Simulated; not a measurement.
**Residual resistivity of an alloy: Ta(100) with 4 layers of random Ta-Ag, 2x2**

Wanted: resistance against the alloy's length, first Ta(100) with 4 layers of random Ta-Ag, 2x2.

Main program and level: unnamed code; plane-wave DFT, PBE, PAW files; ballistic transport by layer matching (Landauer), zero bias; PAW set soft_1.

## (1) Set-up

The cell holds 56 atoms: 54 Ta and 2 Ag. Its edges and angles: a = 6.605 Å, b = 6.605 Å, c = 23.118 Å, α = 90.0°, β = 90.0°, γ = 90.0°. It derives from Ta. Regions: lead, 40 atoms (40 Ta); scattering region, 16 atoms (14 Ta and 2 Ag). The structure is stacked along c, and the current runs across the ab planes.

## (2) With 4 alloy layers

In 4 layers a share of 0.125 of the sites is given to Ag at random. The layers about the cell's end stay perfect and serve as the lead. Energies from -0.05 to 0.05 eV in steps of 0.05 eV are too few for the program's thermal sum, so it prints no conductance; for a metal the transmission near the Fermi level serves, at a fraction of the cost.

Contents of input.yaml:

```yaml
crystal:
  lattice:
    - [6.60512, 0.0, 0.0]
    - [0.0, 6.60512, 0.0]
    - [0.0, 0.0, 23.11792]
  atoms:
    - { symbol: Ta, position: [0.0, 0.0, 0.0357142857] }
    - { symbol: Ta, position: [0.0, 0.5, 0.0357142857] }
    - { symbol: Ta, position: [0.5, 0.0, 0.0357142857] }
    - { symbol: Ta, position: [0.5, 0.5, 0.0357142857] }
    - { symbol: Ta, position: [0.25, 0.25, 0.1071428571] }
    - { symbol: Ta, position: [0.25, 0.75, 0.1071428571] }
    - { symbol: Ta, position: [0.75, 0.25, 0.1071428571] }
    - { symbol: Ta, position: [0.75, 0.75, 0.1071428571] }
    - { symbol: Ta, position: [0.0, 0.0, 0.1785714286] }
    - { symbol: Ta, position: [0.0, 0.5, 0.1785714286] }
    - { symbol: Ta, position: [0.5, 0.0, 0.1785714286] }
    - { symbol: Ta, position: [0.5, 0.5, 0.1785714286] }
    - { symbol: Ta, position: [0.25, 0.25, 0.25] }
    - { symbol: Ta, position: [0.25, 0.75, 0.25] }
    - { symbol: Ta, position: [0.75, 0.25, 0.25] }
    - { symbol: Ta, position: [0.75, 0.75, 0.25] }
    - { symbol: Ta, position: [0.0, 0.0, 0.3214285714] }
    - { symbol: Ta, position: [0.0, 0.5, 0.3214285714] }
    - { symbol: Ta, position: [0.5, 0.0, 0.3214285714] }
    - { symbol: Ta, position: [0.5, 0.5, 0.3214285714] }
    - { symbol: Ta, position: [0.25, 0.25, 0.3928571429] }
    - { symbol: Ta, position: [0.25, 0.75, 0.3928571429] }
    - { symbol: Ta, position: [0.75, 0.25, 0.3928571429] }
    - { symbol: Ta, position: [0.75, 0.75, 0.3928571429] }
    - { symbol: Ta, position: [0.0, 0.0, 0.4642857143] }
    - { symbol: Ta, position: [0.0, 0.5, 0.4642857143] }
    - { symbol: Ta, position: [0.5, 0.0, 0.4642857143] }
    - { symbol: Ta, position: [0.5, 0.5, 0.4642857143] }
    - { symbol: Ta, position: [0.25, 0.25, 0.5357142857] }
    - { symbol: Ta, position: [0.25, 0.75, 0.5357142857] }
    - { symbol: Ta, position: [0.75, 0.25, 0.5357142857] }
    - { symbol: Ta, position: [0.75, 0.75, 0.5357142857] }
    - { symbol: Ag, position: [0.0, 0.0, 0.6071428571] }
    - { symbol: Ta, position: [0.0, 0.5, 0.6071428571] }
    - { symbol: Ta, position: [0.5, 0.0, 0.6071428571] }
    - { symbol: Ag, position: [0.5, 0.5, 0.6071428571] }
    - { symbol: Ta, position: [0.25, 0.25, 0.6785714286] }
    - { symbol: Ta, position: [0.25, 0.75, 0.6785714286] }
    - { symbol: Ta, position: [0.75, 0.25, 0.6785714286] }
    - { symbol: Ta, position: [0.75, 0.75, 0.6785714286] }
    - { symbol: Ta, position: [0.0, 0.0, 0.75] }
    - { symbol: Ta, position: [0.0, 0.5, 0.75] }
    - { symbol: Ta, position: [0.5, 0.0, 0.75] }
    - { symbol: Ta, position: [0.5, 0.5, 0.75] }
    - { symbol: Ta, position: [0.25, 0.25, 0.8214285714] }
    - { symbol: Ta, position: [0.25, 0.75, 0.8214285714] }
    - { symbol: Ta, position: [0.75, 0.25, 0.8214285714] }
    - { symbol: Ta, position: [0.75, 0.75, 0.8214285714] }
    - { symbol: Ta, position: [0.0, 0.0, 0.8928571429] }
    - { symbol: Ta, position: [0.0, 0.5, 0.8928571429] }
    - { symbol: Ta, position: [0.5, 0.0, 0.8928571429] }
    - { symbol: Ta, position: [0.5, 0.5, 0.8928571429] }
    - { symbol: Ta, position: [0.25, 0.25, 0.9642857143] }
    - { symbol: Ta, position: [0.25, 0.75, 0.9642857143] }
    - { symbol: Ta, position: [0.75, 0.25, 0.9642857143] }
    - { symbol: Ta, position: [0.75, 0.75, 0.9642857143] }
kpoints:
  mp_grid: { grid: [4, 4, 1] }
hamiltonian:
  xc: pbe
  pseudopotentials: { kind: paw, paw: { folder: soft_1 } }
scf:
  occupations: { method: fermi_dirac, width: 0.1 }
output:
  transmission: { leads: [[0, 4]], kmesh: [8, 8], e_range: [-0.05, 0.05], de: 0.05 }
  write_potential: true
  write_density: true
  volumetric_format: npy
```

On the command line:

```bash
$ dft run input.yaml --threads 4 --pin off --max-ram 15360MiB --backend cpu --events-out ev --progress --plain --runs-dir out
```

Numbers of over 12 decimals in the logs are rounded to 6 here.

Log:

```text
Engine: dft, aarch64-unknown-linux-gnu
Pseudopotentials: kind: paw
Pseudopotential: Ta, paw, valence charge 13, recommended cutoff 420 eV (normal), soft_1/Ta.paw
Pseudopotential: Ag, paw, valence charge 19, recommended cutoff 420 eV (normal), soft_1/Ag.paw
Functional definition: PBE
  parameter kappa = 0.804
  parameter beta = 0.066725
  exchange = pbe_x(kappa = kappa, mu = beta*pi^2/3)
  correlation = pbe_c(beta = beta)
Crystal: 56 atoms, lattice volume = 1008.580 Å³
Basis set: ecut = 420 eV, 19677 PW (Γ)
Bands: 444, of which v1, the nominal top of the filled ones, is band 370 counted from 1 (369 counted from 0)
Symmetry: 32 space group operations
Space group: P4/mmm (ITA 123), of the structure as read, at distance tolerance 1.0e-4 Å
k-points: 6 of 16
Non-local potential: Ta, projectors of the file, l = 0: 3, l = 1: 2, l = 2: 2, l = 3: 1
Non-local potential: Ag, projectors of the file, l = 0: 3, l = 1: 2, l = 2: 2, l = 3: 1
PAW form: soft (Blöchl's): semilocal exchange-correlation on the pseudo side does not see the compensation charge
PAW one-centre angular grid: Ta, 590 points (default); XC on 64 Gauss nodes
PAW one-centre angular grid: Ag, 590 points (default); XC on 64 Gauss nodes
Initial density: superposition of atomic densities (chi_scale 0.1, normalization cell, long waves of neutral atoms (reshape's long-wave potential 2.18 eV rms, cloud 3.15 Å wide))
Initial wavefunctions: pseudopotential atomic-orbital guess
Functional: x = pbe(κ = 0.804, μ = 0.219515), c = pbe(β = 0.066725)
SCF iter   1: F=—  HF=-551631.029520 eV  |F-HF|=—  |Δ(HF+E_count)|=         —  Δρ=2.10e-1  dr2=2.47e3  ethr=3.10e-3  ⟨swp⟩=6.7  Hψ=9619  notcnv=0  defer=2
preconditioner: auto → Kerker (q_TF=auto, 2.591 Å⁻¹)  [metal: Δε(μ)=0.009 eV  Ē_g=4.435 eV  σ=0.100 eV  W_gap=0.02  n_scr=294 (ndim 8)  ℏωp=20.0 eV  f_vac=0.000  D(μ)=55.97/eV (n_scr^D=562)]
SCF iter   2: F=—  HF=-551589.523438 eV  |F-HF|=—  |Δ(HF+E_count)|=    4.15e1  Δρ=8.09e-2  dr2=4.07e2  ethr=3.10e-3  ⟨swp⟩=4.2  Hψ=6163  notcnv=0  defer=107
SCF iter   3: F=—  HF=-551578.492684 eV  |F-HF|=—  |Δ(HF+E_count)|=    1.10e1  Δρ=2.48e-2  dr2=5.60e1  ethr=3.10e-3  ⟨swp⟩=3.7  Hψ=4111  notcnv=0  defer=81
SCF iter   4: F=—  HF=-551576.482423 eV  |F-HF|=—  |Δ(HF+E_count)|=    2.01e0  Δρ=1.57e-2  dr2=1.64e1  ethr=3.10e-3  ⟨swp⟩=2.2  Hψ=3164  notcnv=0  defer=74
SCF iter   5: F=—  HF=-551575.796603 eV  |F-HF|=—  |Δ(HF+E_count)|=   6.86e-1  Δρ=1.02e-2  dr2=7.62e0  ethr=2.22e-3  ⟨swp⟩=1.2  Hψ=2688  notcnv=0  defer=74
SCF iter   6: F=—  HF=-551575.281318 eV  |F-HF|=—  |Δ(HF+E_count)|=   5.15e-1  Δρ=4.69e-3  dr2=1.31e0  ethr=1.03e-3  ⟨swp⟩=2.0  Hψ=3804  notcnv=0  defer=81
SCF iter   7: F=—  HF=-551575.185528 eV  |F-HF|=—  |Δ(HF+E_count)|=   9.58e-2  Δρ=1.84e-3  dr2=2.00e-1  ethr=1.77e-4  ⟨swp⟩=2.0  Hψ=2942  notcnv=0  defer=81
SCF iter   8: F=—  HF=-551575.168122 eV  |F-HF|=—  |Δ(HF+E_count)|=   1.74e-2  Δρ=2.50e-4  dr2=1.47e-3  ethr=2.70e-5  ⟨swp⟩=2.0  Hψ=3606  notcnv=0  defer=81
SCF iter   9: F=—  HF=-551575.168066 eV  |F-HF|=—  |Δ(HF+E_count)|=   5.57e-5  Δρ=4.37e-5  dr2=7.86e-5  ethr=1.99e-7  ⟨swp⟩=2.0  Hψ=4748  notcnv=0  defer=81
SCF iter  10: F=—  HF=-551575.167384 eV  |F-HF|=—  |Δ(HF+E_count)|=   6.82e-4  Δρ=9.96e-6  dr2=4.53e-6  ethr=1.06e-8  ⟨swp⟩=2.0  Hψ=3145  notcnv=0  defer=81
SCF iter  11: F=-551575.167384 eV  HF=-551575.167384 eV  |F-HF|=1.01e-8  |Δ(HF+E_count)|=   2.74e-7  Δρ=1.25e-6  dr2=2.04e-8  ethr=1.35e-11  ⟨swp⟩=11.8  Hψ=11574  notcnv=0
SCF 1 converged in 11 iterations: F = -551575.167384 eV  dr2 = 2.04e-8
  greatest PAW one-centre occupation: 1.002 electrons in one spin orbital (limit 2), on the Ag atom at site 35 (counted from 0), in its partial waves of l = 0
transmission: 63 of 630 steps passed
transmission: 126 of 630 steps passed
[...]
transmission: 630 of 630 steps passed
SCF converged after 11 iterations
Free energy (F): -551575.167384 eV
Harris-Foulkes:  -551575.167384 eV  (|F-HF|=1.01e-8)
Internal energy: -551573.109458 eV  (E = F + TS)
E sigma→0 (E₀):  -551574.138421 eV
Entropy (-TS):   -2.057926 eV (-36.749 meV/atom)
Fermi energy:    18.505576 eV
--- Per-component energies (eV) ---
  E_band       = -6178.645211
  E_kinetic    = 22179.096851
  E_local      = -35307.359705  (includes V_loc(G=0)·N_el)
  E_nonlocal   = -534.434521
  E_hartree    = 13529.908255
  E_xc         = -17667.859376
  E_vxc        = -13022.322835  (∫ρ·V_xc dr)
  E_paw        = -456354.094550  (= ΣΔE_a)
  E_vpaw       = -6553.453559  (= ΣTr[D̂ρ^β])
  E_aug_tail   = 0.005968  (compensation charges beyond the density's cutoff)
  E_ewald      = -77418.372379
  E_smearing   = -2.057926  (= −TS)
  E_closure    = 0.000000  (closes the sum)
  Σ components = -551575.167384   (vs F -551575.167384, Δ=0.00e0)
--- Band table (eV; the first three rows and the last of 6) ---
  k-point 0: bands = [... 366 lower, 19.1383, 19.1629, 19.1629, 19.2107, 19.2107, 19.2797, 19.2797, 19.2840, ... 70 higher]
  k-point 1: bands = [... 366 lower, 18.7682, 18.8017, 18.8336, 18.8403, 18.8736, 18.9319, 18.9376, 18.9693, ... 70 higher]
  k-point 2: bands = [... 366 lower, 18.3563, 18.3563, 18.4171, 18.4171, 18.4217, 18.4217, 18.5514, 18.5514, ... 70 higher]
  k-point 5: bands = [... 366 lower, 17.8761, 17.8761, 17.9102, 17.9102, 17.9112, 17.9112, 17.9187, 17.9187, ... 70 higher]
--- Transmission ---
  basis      : 377 plane waves across, 42 finite elements along
  points     : 15, standing for a mesh of 8 x 8
  energies   : 3 from -0.050000 to 0.050000 eV about the Fermi level, 0.050000 eV apart; the leads are filled to 0.000000 eV, and channels, transmission and decay are at 0.000000 eV
  crystal 0  : Ta4, at the sites [0, 4], period 1.6513 Å, over 21.47 Å; its Hamiltonian steps by up to 11.7 meV
    offset         : up to 0.0000 Å between an atom of the period and one for which it stands
    channels       : 1.048438e1 a spin
    conductance    : none, the energies end too early or step too widely for 300 K: set another output.transmission.e_range or a lower de, or, where they end at an eighth of basis.ecutwfc, a higher one
  junction   : crystal 0 to crystal 0, 2.60 to 24.07 Å
    transmission   : 5.029375e0 a spin
    conductance    : none, the energies end too early or step too widely for 300 K: set another output.transmission.e_range or a lower de, or, where they end at an eighth of basis.ecutwfc, a higher one
```

The job ended after 8.7 min (4 threads of Arm Neoverse V1, shared host; peak memory 8.3 GiB; 31 min of CPU time).

In the SCF lines HF is the Harris–Foulkes energy and dr2 the Hartree energy of the density residual, in eV; the loop may stop once dr2 is under the threshold and the program's other checks hold. Hψ counts applications of the Hamiltonian.

Numbers from this step:

```
free energy                                    : -551575.1674 eV
energy at zero smearing                        : -551574.1384 eV
Fermi energy                                   : 18.51 eV
cell area                                      : 43.63 Å²
transmission per spin nearest the Fermi level  : 5.029
open channels per spin nearest the Fermi level : 10.48
step of the lead's potential                   : 11.7 meV
```

Per spin. Table of transmission, zone mean by energy, zero at the Fermi level:

| energy (eV) | transmission, zone mean |
| --- | --- |
| -0.0500 | 5.25 |
| 0.0000 | 5.03 |
| 0.0500 | 4.70 |

Per spin. Open channels, zone mean, lead against energy, zero at the Fermi level:

| energy (eV) | open channels, zone mean, lead |
| --- | --- |
| -0.0500 | 10.3 |
| 0.0000 | 10.5 |
| 0.0500 | 9.86 |

Transmission over k1 and k2. At 0.0000 eV from the Fermi level.

Values, 8 rows by 8 columns:
```
2.91 2.29 3.73 4.83 5.51 4.83 3.73 2.29
2.72 3.73 5.37 7.28 8.05 7.28 5.37 3.73
3.76 4.83 7.28 7.11 6.83 7.11 7.28 4.83
4.24 5.51 8.05 6.83 6.14 6.83 8.05 5.51
3.76 4.83 7.28 7.11 6.83 7.11 7.28 4.83
2.72 3.73 5.37 7.28 8.05 7.28 5.37 3.73
2.91 2.29 3.73 4.83 5.51 4.83 3.73 2.29
2.39 2.91 2.72 3.76 4.24 3.76 2.72 2.91
```
Columns: k1 (b1) from -0.5 to 0.375; rows upwards: k2 (b2) from -0.5 to 0.375.

Open channels over k1 and k2. At 0.0000 eV from the Fermi level.

Ten even steps from '0' (4.0) to '9' (14.0):
```
20588850
45999995
68977798
68977798
68977798
45999995
20588850
02466642
```
Columns: k1 (b1) from -0.5 to 0.375; rows upwards: k2 (b2) from -0.5 to 0.375.

Over the solved energies the transmission per spin lies between 4.70 and 5.25, out of 10.2 channels of the lead on average (up to 10.5).

## (3) With 8 alloy layers

In 8 layers a share of 0.125 of the sites is given to Ag at random. A fresh draw is used; the growth of the resistance with length is what counts.

System of this step: Ta(100) with 8 layers of random Ta-Ag, 2x2. The cell holds 72 atoms: 68 Ta and 4 Ag. Its edges and angles: a = 6.605 Å, b = 6.605 Å, c = 29.723 Å, α = 90.0°, β = 90.0°, γ = 90.0°. It derives from Ta. Regions: lead, 40 atoms (40 Ta); scattering region, 32 atoms (28 Ta and 4 Ag). The structure is stacked along c, and the current runs across the ab planes.

Contents of input.yaml:

```yaml
crystal:
  lattice:
    - [6.60512, 0.0, 0.0]
    - [0.0, 6.60512, 0.0]
    - [0.0, 0.0, 29.72304]
  atoms:
    - { symbol: Ta, position: [0.0, 0.0, 0.0277777778] }
    - { symbol: Ta, position: [0.0, 0.5, 0.0277777778] }
    - { symbol: Ta, position: [0.5, 0.0, 0.0277777778] }
    - { symbol: Ta, position: [0.5, 0.5, 0.0277777778] }
    - { symbol: Ta, position: [0.25, 0.25, 0.0833333333] }
    - { symbol: Ta, position: [0.25, 0.75, 0.0833333333] }
    - { symbol: Ta, position: [0.75, 0.25, 0.0833333333] }
    - { symbol: Ta, position: [0.75, 0.75, 0.0833333333] }
    - { symbol: Ta, position: [0.0, 0.0, 0.1388888889] }
    - { symbol: Ta, position: [0.0, 0.5, 0.1388888889] }
    - { symbol: Ta, position: [0.5, 0.0, 0.1388888889] }
    - { symbol: Ta, position: [0.5, 0.5, 0.1388888889] }
    - { symbol: Ta, position: [0.25, 0.25, 0.1944444444] }
    - { symbol: Ta, position: [0.25, 0.75, 0.1944444444] }
    - { symbol: Ta, position: [0.75, 0.25, 0.1944444444] }
    - { symbol: Ta, position: [0.75, 0.75, 0.1944444444] }
    - { symbol: Ta, position: [0.0, 0.0, 0.25] }
    - { symbol: Ta, position: [0.0, 0.5, 0.25] }
    - { symbol: Ta, position: [0.5, 0.0, 0.25] }
    - { symbol: Ta, position: [0.5, 0.5, 0.25] }
    - { symbol: Ta, position: [0.25, 0.25, 0.3055555556] }
    - { symbol: Ta, position: [0.25, 0.75, 0.3055555556] }
    - { symbol: Ag, position: [0.75, 0.25, 0.3055555556] }
    - { symbol: Ta, position: [0.75, 0.75, 0.3055555556] }
    - { symbol: Ta, position: [0.0, 0.0, 0.3611111111] }
    - { symbol: Ta, position: [0.0, 0.5, 0.3611111111] }
    - { symbol: Ta, position: [0.5, 0.0, 0.3611111111] }
    - { symbol: Ta, position: [0.5, 0.5, 0.3611111111] }
    - { symbol: Ta, position: [0.25, 0.25, 0.4166666667] }
    - { symbol: Ta, position: [0.25, 0.75, 0.4166666667] }
    - { symbol: Ta, position: [0.75, 0.25, 0.4166666667] }
    - { symbol: Ta, position: [0.75, 0.75, 0.4166666667] }
    - { symbol: Ta, position: [0.0, 0.0, 0.4722222222] }
    - { symbol: Ta, position: [0.0, 0.5, 0.4722222222] }
    - { symbol: Ta, position: [0.5, 0.0, 0.4722222222] }
    - { symbol: Ta, position: [0.5, 0.5, 0.4722222222] }
    - { symbol: Ag, position: [0.25, 0.25, 0.5277777778] }
    - { symbol: Ta, position: [0.25, 0.75, 0.5277777778] }
    - { symbol: Ta, position: [0.75, 0.25, 0.5277777778] }
    - { symbol: Ta, position: [0.75, 0.75, 0.5277777778] }
    - { symbol: Ta, position: [0.0, 0.0, 0.5833333333] }
    - { symbol: Ta, position: [0.0, 0.5, 0.5833333333] }
    - { symbol: Ta, position: [0.5, 0.0, 0.5833333333] }
    - { symbol: Ta, position: [0.5, 0.5, 0.5833333333] }
    - { symbol: Ta, position: [0.25, 0.25, 0.6388888889] }
    - { symbol: Ta, position: [0.25, 0.75, 0.6388888889] }
    - { symbol: Ag, position: [0.75, 0.25, 0.6388888889] }
    - { symbol: Ta, position: [0.75, 0.75, 0.6388888889] }
    - { symbol: Ta, position: [0.0, 0.0, 0.6944444444] }
    - { symbol: Ta, position: [0.0, 0.5, 0.6944444444] }
    - { symbol: Ta, position: [0.5, 0.0, 0.6944444444] }
    - { symbol: Ag, position: [0.5, 0.5, 0.6944444444] }
    - { symbol: Ta, position: [0.25, 0.25, 0.75] }
    - { symbol: Ta, position: [0.25, 0.75, 0.75] }
    - { symbol: Ta, position: [0.75, 0.25, 0.75] }
    - { symbol: Ta, position: [0.75, 0.75, 0.75] }
    - { symbol: Ta, position: [0.0, 0.0, 0.8055555556] }
    - { symbol: Ta, position: [0.0, 0.5, 0.8055555556] }
    - { symbol: Ta, position: [0.5, 0.0, 0.8055555556] }
    - { symbol: Ta, position: [0.5, 0.5, 0.8055555556] }
    - { symbol: Ta, position: [0.25, 0.25, 0.8611111111] }
    - { symbol: Ta, position: [0.25, 0.75, 0.8611111111] }
    - { symbol: Ta, position: [0.75, 0.25, 0.8611111111] }
    - { symbol: Ta, position: [0.75, 0.75, 0.8611111111] }
    - { symbol: Ta, position: [0.0, 0.0, 0.9166666667] }
    - { symbol: Ta, position: [0.0, 0.5, 0.9166666667] }
    - { symbol: Ta, position: [0.5, 0.0, 0.9166666667] }
    - { symbol: Ta, position: [0.5, 0.5, 0.9166666667] }
    - { symbol: Ta, position: [0.25, 0.25, 0.9722222222] }
    - { symbol: Ta, position: [0.25, 0.75, 0.9722222222] }
    - { symbol: Ta, position: [0.75, 0.25, 0.9722222222] }
    - { symbol: Ta, position: [0.75, 0.75, 0.9722222222] }
kpoints:
  mp_grid: { grid: [4, 4, 1] }
hamiltonian:
  xc: pbe
  pseudopotentials: { kind: paw, paw: { folder: soft_1 } }
scf:
  occupations: { method: fermi_dirac, width: 0.1 }
output:
  transmission: { leads: [[0, 4]], kmesh: [8, 8], e_range: [-0.05, 0.05], de: 0.05 }
  write_potential: true
  write_density: true
  volumetric_format: npy
```

Log:

```text
[...]
Crystal: 72 atoms, lattice volume = 1296.745 Å³
Basis set: ecut = 420 eV, 25307 PW (Γ)
Bands: 576, of which v1, the nominal top of the filled ones, is band 480 counted from 1 (479 counted from 0)
Symmetry: 1 space group operations
[...]
k-points: 10 of 16 (time reversal used)
[...]
SCF iter   1: F=—  HF=-705923.600869 eV  |F-HF|=—  |Δ(HF+E_count)|=         —  Δρ=2.54e-1  dr2=4.11e3  ethr=3.10e-3  ⟨swp⟩=6.6  Hψ=19743  notcnv=0  defer=6
[...]
SCF iter  13: F=-705820.033595 eV  HF=-705820.033595 eV  |F-HF|=3.85e-8  |Δ(HF+E_count)|=   1.02e-7  Δρ=1.16e-6  dr2=4.74e-8  ethr=1.04e-11  ⟨swp⟩=13.3  Hψ=21007  notcnv=0
SCF 1 converged in 13 iterations: F = -705820.033595 eV  dr2 = 4.74e-8
[...]
transmission: 189 of 1836 steps passed
transmission: 369 of 1836 steps passed
[...]
transmission: 1836 of 1836 steps passed
SCF converged after 13 iterations
Free energy (F): -705820.033595 eV
[...]
Internal energy: -705817.309891 eV  (E = F + TS)
E sigma→0 (E₀):  -705818.671743 eV
Entropy (-TS):   -2.723704 eV (-37.829 meV/atom)
Fermi energy:    18.491781 eV
[...]
--- Band table (eV; the first three rows and the last of 10) ---
  k-point 0: bands = [... 476 lower, 19.0653, 19.1057, 19.1321, 19.1353, 19.1481, 19.1554, 19.1797, 19.1839, ... 92 higher]
  k-point 1: bands = [... 476 lower, 18.7274, 18.7495, 18.7650, 18.7872, 18.8143, 18.8357, 18.8447, 18.8600, ... 92 higher]
  k-point 2: bands = [... 476 lower, 18.3411, 18.3798, 18.3940, 18.4060, 18.4302, 18.4791, 18.4897, 18.5088, ... 92 higher]
  k-point 9: bands = [... 476 lower, 17.8410, 17.8573, 17.8659, 17.8689, 17.8868, 17.8989, 17.9173, 17.9336, ... 92 higher]
--- Transmission ---
  basis      : 377 plane waves across, 54 finite elements along
  points     : 34, standing for a mesh of 8 x 8
[...]
channels       : 1.048438e1 a spin
[...]
junction   : crystal 0 to crystal 0, 0.70 to 28.77 Å
    transmission   : 3.690344e0 a spin
[...]
```

It took 33 min on 4 threads; peak memory 8.5 GiB.

This step gave:

* free energy: -705820.0336 eV
* energy at zero smearing: -705818.6717 eV
* Fermi energy: 18.49 eV
* transmission per spin nearest the Fermi level: 3.690
* step of the lead's potential: 11.8 meV

Per spin. Transmission, zone mean against energy, zero at the Fermi level:

| energy (eV) | transmission, zone mean |
| --- | --- |
| -0.0500 | 3.80 |
| 0.0000 | 3.69 |
| 0.0500 | 3.58 |

Over the solved energies the transmission per spin lies between 3.58 and 3.80, out of 10.3 channels of the lead on average (up to 10.5).

(Part 1 of 2 ends here.)

[Logs are printed without paths, hosts, clocks, repeated set-up lines and the standing remarks that a program may print on its own settings, such as how far it seeks lower states.]

[Hosts, paths, dates, database ids (printed as entryN), source tags and the programs' standing remarks are cut or masked in the printed files.]
